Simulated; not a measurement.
# PtS (P-6m2): a series of runs, part 2 of 2

Earlier steps stand in the parts before.

## Step 3: Single point, r2SCANh

Contents of input:

```
crystal:
  lattice:
    - [3.52876128, 0.0, 0.0]
    - [-1.76438064, 3.05599692, 0.0]
    - [0.0, 0.0, 3.44389618]
  atoms:
    - { symbol: Pt, position: [0.0, 0.0, 0.0] }
    - { symbol: S, position: [0.6666666667, 0.3333333333, 0.5] }
hamiltonian:
  xc: r2scanh
  pseudopotentials: { kind: paw }
kpoints:
  mp_grid: { grid: [5, 5, 4] }
scf:
  occupations: { method: fermi_dirac, width: 0.05 }
output:
  forces: true
  stress: true
  eigenvalues: true
```

Potentials or basis: built-in PAW.

Log:

```text
Warning: output.stress: scf.convergence.dr2_threshold = 1e-7 eV (the SCF's general default) is looser than the 2e-10 eV advised for a printed stress (1e-10 eV for each atom of the cell: 2). What an SCF threshold leaves in a stress goes as its square root, and in the free energy as the threshold itself, and one threshold admits the most on a small cell: of the crystals measured, under no hybrid functional and no lock of the moments, on runs that ended without the residual-converged pass, on stresses that held no estimate of that error, the worst erred by over 100 MPa in a component at 1e-7 eV an atom and by under 5 at 1e-10. Set scf.convergence.dr2_threshold to 2e-10 eV or tighter. The threshold is an SCF's pass mark: one that does not reach it within its budget of iterations ends unconverged, or closes short of it on a stop that the run arms, and scf.convergence.dr2_threshold's page says what that costs each kind of run
Warning: output.stress: scf.exx.energy_threshold = 1e-6 eV is looser than the 2e-8 eV advised for a stress under a hybrid functional (1e-8 eV for each atom of the cell: 2). Every SCF of the exchange loop can meet its threshold on dr2 while the loop round them stops early: no threshold on dr2 bounds what that leaves in the stress. Set scf.exx.energy_threshold to 2e-8 eV or tighter. The threshold is the loop's pass mark: a loop that does not reach it within its budget of cycles ends unconverged, and scf.exx.energy_threshold's page has the law
GPUs: using 1 of 1 available (devices: 1).
Engine: dft, x86_64-unknown-linux-gnu
Pseudopotentials: kind: paw
Pseudopotential: Pt, paw, valence charge 18, recommended cutoff 500 eV (meta_gga), Pt.paw
Pseudopotential: S, paw, valence charge 6, recommended cutoff 500 eV (meta_gga), S.paw
Functional definition: r2SCANh
  parameter a = 0.1
  parameter k0 = 0.174
  parameter k1 = 0.065
  parameter a1 = 4.9479
  exchange = (1 - a)*r2scan_x(k0 = k0, k1 = k1, a1 = a1) + a*exact_x
  correlation = r2scan_c
device memory: the entry about to start is reckoned to put 0.6 GiB on a device that reports 66.3 GiB free (of which the cap on the GPU budget leaves the run 18.0 GiB)
GPU FFT provider: cuFFT
GPU libraries: cuBLAS 13.8.2, cuFFT 12.4.0, cuSOLVER 12.3.4
Crystal: 2 atoms, lattice volume = 37.139 Å³
Basis set: ecut = 500 eV, 913 PW (Γ), exchange–correlation on 108×108×108 points (64 copies of the dense FFT grid, shifted against one another)
Bands: 16, of which v1, the nominal top of the filled ones, is band 12 counted from 1 (11 counted from 0)
Symmetry: 12 space group operations
Space group: P-6m2 (ITA 187), of the structure as read, at distance tolerance 3.3e-5 Å
k-points: 15 of 100 (time reversal used)
Non-local potential: Pt, projectors of the file, l = 0: 3, l = 1: 2, l = 2: 2, l = 3: 1
Non-local potential: S, projectors of the file, l = 0: 2, l = 1: 2, l = 2: 2
PAW form: soft (Blöchl's): semilocal exchange-correlation on the pseudo side does not see the compensation charge
PAW frozen core: Pt, regenerated for the run's functional, and the local potential with it (the file was generated under x = pbe(κ = 0.804, μ = 0.2195149727645171), c = pbe(β = 0.06672455060314922))
PAW frozen core: S, regenerated for the run's functional, and the local potential with it (the file was generated under x = pbe(κ = 0.804, μ = 0.2195149727645171), c = pbe(β = 0.06672455060314922))
PAW one-centre angular grid: Pt, 590 points (default); XC on 160 Gauss nodes
PAW one-centre angular grid: S, 302 points (default); XC on 160 Gauss nodes
Initial density: superposition of atomic densities (neutral atoms: chi_scale 0, normalization atom), corrected by the library's trained network
Initial wavefunctions: pseudopotential atomic-orbital guess
GPU buffer pool allocated for 19683 grid points (all kernels)
GPU transforms: local potential: pruned to the plane-wave sphere, on 25×25×25; band sums: pruned to the plane-wave sphere, on 27×27×27
Functional: x = r2scan, c = r2scan; τ floored in thin density (d = 2e-4 eV/Å³), warm-up for x = 0.9 r2scan + 0.1 exact, c = r2scan; τ floored in thin density (d = 2e-4 eV/Å³)
SCF iter   1: F=—  HF=-13441.762335 eV  |F-HF|=—  |Δ(HF+E_count)|=         —  Δρ=1.50e-2  dr2=1.12e-1  dr2_τ=1.74e-2  ethr=1.77e-3  ⟨swp⟩=8.7  Hψ=1048  notcnv=0
[... 24 lines left out ...]
preconditioner: auto → none  [insulator: Δε(μ)=0.610 eV  Ē_g=10.425 eV  σ=0.050 eV  W_gap=0.68  n_scr=8 (ndim 8)  ℏωp=24.4 eV  f_vac=0.000  D(μ)=0.56/eV (n_scr^D=0)]
SCF iter   2: F=—  HF=-13440.073948 eV  |F-HF|=—  |Δ(HF+E_count)|=   6.39e-4  Δρ=4.15e-3  dr2=9.79e-3  dr2_τ=1.79e-3  ethr=5.11e-5  ⟨swp⟩=3.3  Hψ=645  notcnv=0
SCF iter   3: F=—  HF=-13440.072125 eV  |F-HF|=—  |Δ(HF+E_count)|=   1.82e-3  Δρ=1.04e-3  dr2=1.14e-4  dr2_τ=1.01e-5  ethr=4.01e-5  ⟨swp⟩=2.9  Hψ=454  notcnv=0
SCF iter   4: F=—  HF=-13440.072137 eV  |F-HF|=—  |Δ(HF+E_count)|=   1.26e-5  Δρ=1.79e-4  dr2=1.02e-5  dr2_τ=2.74e-6  ethr=4.65e-7  ⟨swp⟩=3.1  Hψ=571  notcnv=0
SCF iter   5: F=-13440.072136 eV  HF=-13440.072136 eV  |F-HF|=2.81e-7  |Δ(HF+E_count)|=   9.72e-7  Δρ=3.54e-5  dr2=4.56e-7  dr2_τ=8.48e-8  ethr=4.18e-8  ⟨swp⟩=3.0  Hψ=576  notcnv=0
SCF 2 stopped early in 5 iterations: F = -13440.072136 eV  dr2 = 4.56e-7
hybrid outer 1: dexx = +6.865e-4 eV, tail = 1.43e-6 eV
GPU FFT provider: cuFFT
GPU libraries: cuBLAS 13.8.2, cuFFT 12.4.0, cuSOLVER 12.3.4
GPU buffer pool allocated for 19683 grid points (all kernels)
GPU transforms: local potential: pruned to the plane-wave sphere, on 25×25×25; band sums: pruned to the plane-wave sphere, on 27×27×27
Exchange kernel: α = 0.1000, full range, Wigner–Seitz truncation, v(0) = 8234.2816 eV·Å³, q-mesh 5×5×4, nearest image of the exchange supercell L = 13.78 Å, pair-density grid 18×18×18, without the augmentation charges, whose exchange is taken in its separable form by FFT convolution over the k-point mesh (sized by the pseudopotential files, 24×24×27 at the most), smooth part of the exact exchange by density-matrix convolution in up to 1.71 GiB of GPU memory as planned if the GPU has room (build and FFT work areas not counted)
Frozen-core exchange: fock
SCF iter   1: F=—  HF=-13440.072138 eV  |F-HF|=—  |Δ(HF+E_count)|=         —  Δρ=1.30e-5  dr2=4.80e-8  dr2_τ=1.57e-8  ethr=2.97e-8  ⟨swp⟩=5.9  Hψ=603  notcnv=0
preconditioner: auto → none  [insulator: Δε(μ)=0.613 eV  Ē_g=10.408 eV  σ=0.050 eV  W_gap=0.69  n_scr=8 (ndim 8)  ℏωp=24.4 eV  f_vac=0.000  D(μ)=0.56/eV (n_scr^D=0)]
SCF iter   2: F=—  HF=-13440.072138 eV  |F-HF|=—  |Δ(HF+E_count)|=   9.85e-9  Δρ=7.75e-6  dr2=2.02e-8  dr2_τ=6.12e-9  ethr=1.93e-10  ⟨swp⟩=3.9  Hψ=586  notcnv=0  defer=2
SCF iter   3: F=-13440.072138 eV  HF=-13440.072138 eV  |F-HF|=4.91e-10  |Δ(HF+E_count)|=   2.13e-9  Δρ=4.47e-6  dr2=2.08e-9  dr2_τ=6.27e-10  ethr=8.32e-11  ⟨swp⟩=4.1  Hψ=488  notcnv=0  defer=3
SCF 3 converged in 3 iterations: F = -13440.072138 eV  dr2 = 2.08e-9
  Residual-converged pass: ⟨swp⟩=3.0  Hψ=510  notcnv=0  max |occ|·‖R‖ = 2.3e-6 eV (tolerance 2.4e-6 eV)  dr2=2.13e-9  dr2_τ=6.36e-10  dr2_onsite=1.75e-10  max |Δocc| = 2.1e-13
hybrid outer 2: dexx = +1.079e-8 eV, tail = 5.81e-9 eV, Δε = 9.13e-4 eV (about 7.88e-5 eV left of the loop's levels)
hybrid SCF converged: 2 outer / 8 inner (+9 warm-up), last move |dexx| = 1.08e-8 eV, tail = 5.81e-9 eV
Stability not checked: this state was not tested for a lower state beside it, because the functional holds exact exchange (a hybrid, or Hartree-Fock), whose exchange loop this test does not read (fock_operator; see scf.lower_state_search)
Free energy (F): -13440.072138 eV
Frozen-core exchange: fock
Harris-Foulkes:  -13440.072138 eV  (|F-HF|=4.91e-10)
Internal energy: -13440.067662 eV  (E = F + TS)
E sigma→0 (E₀):  -13440.069900 eV
Entropy (-TS):   -0.004476 eV (-2.238 meV/atom)
Fermi energy:    12.185258 eV
--- Per-component energies (eV) ---
  E_band       = -314.167409
  E_kinetic    = 738.618547
  E_local      = -2304.690358  (includes V_loc(G=0)·N_el)
  E_nonlocal   = 233.707555
  E_hartree    = 871.199900
  E_xc         = -307.367921
  E_vxc        = -386.141999  (∫ρ·V_xc dr)
  E_exx        = -33.634244  (= α·E_x^exact, valence–valence)
  E_paw        = -10084.778222  (= ΣΔE_a)
  E_vpaw       = -293.419016  (= ΣTr[D̂ρ^β])
  E_aug_tail   = 0.000154  (compensation charges beyond the density's cutoff)
  E_vtau       = 22.627352  (kinetic-family band-sum trace: ∫τ·v_τ [+ j·A + Jᵃ·Aᵃ] dr)
  E_ewald      = -2551.973241
  E_core_change = -1.149832  (= ΣΔE_core)
  E_smearing   = -0.004476  (= −TS)
  E_closure    = 0.000000  (closes the sum)
  Σ components = -13440.072138   (vs F -13440.072138, Δ=1.82e-12)
--- Forces (eV/Å), atoms counted from 1 ---
  atom   1  Pt     0.00000000     0.00000000     0.00000000
  atom   2  S      0.00000000     0.00000000     0.00000000
  max |Σ_I F_I| component: 4.44e-16 eV/Å
--- Stress (GPa, compression-positive) ---
      -13.531222       0.000000       0.000000
        0.000000     -13.531222       0.000000
        0.000000       0.000000     -18.363801
  P = ⅓ Tr σ = -15.1421 GPa (-151.421 kbar)
--- Band table (eV; the first three rows and the last of 15) ---
  k-point 0: bands = ["-89.1449", "-42.4255", "-42.3067", "-42.3067", "-3.6364", "7.7455", "7.7455", "7.9511", "9.5011", "10.0295", "10.0295", "12.9021", "12.9021", "13.5195", "20.8737", "21.2080"]
  k-point 1: bands = ["-89.1447", "-42.4361", "-42.3057", "-42.3057", "-3.1247", "5.9641", "7.9784", "7.9784", "9.3726", "9.3726", "9.5686", "13.0794", "13.0794", "15.9598", "21.6422", "22.0596"]
  k-point 2: bands = ["-89.1445", "-42.4477", "-42.3044", "-42.3044", "-2.4668", "4.1681", "8.0966", "8.0966", "9.1254", "9.1254", "10.3201", "12.8030", "12.8030", "18.7303", "18.8980", "24.8203"]
  k-point 14: bands = ["-89.1440", "-42.4429", "-42.3241", "-42.3155", "-1.8636", "5.8420", "5.9103", "7.5543", "9.5842", "10.4601", "11.1006", "11.6792", "13.6640", "14.2583", "17.3113", "20.5894"]
```

Wall time 17 s (1 × NVIDIA H100 80GB HBM3 with 2 threads of AMD EPYC 7R13 (Zen 3), shared host); peak memory 1.8 GiB.

What came out:

```yaml
Free_energy: -13440.0721 eV
Pressure: -15.1 GPa
Band_gap_on_the_k_mesh: none (metal or under the smearing width)
```

Caveat: the k mesh is coarse (spacing up to 0.46 Å⁻¹), so the values aren't converged, least of all with exact exchange; so large a pressure means that the cell lies far from this level's equilibrium, or that cutoff or potentials fall short; the PAW data sets come from PBE, with cores solved anew for the run's functional, which leaves a small shift of forces and pressure; the thresholds are loose for stress.
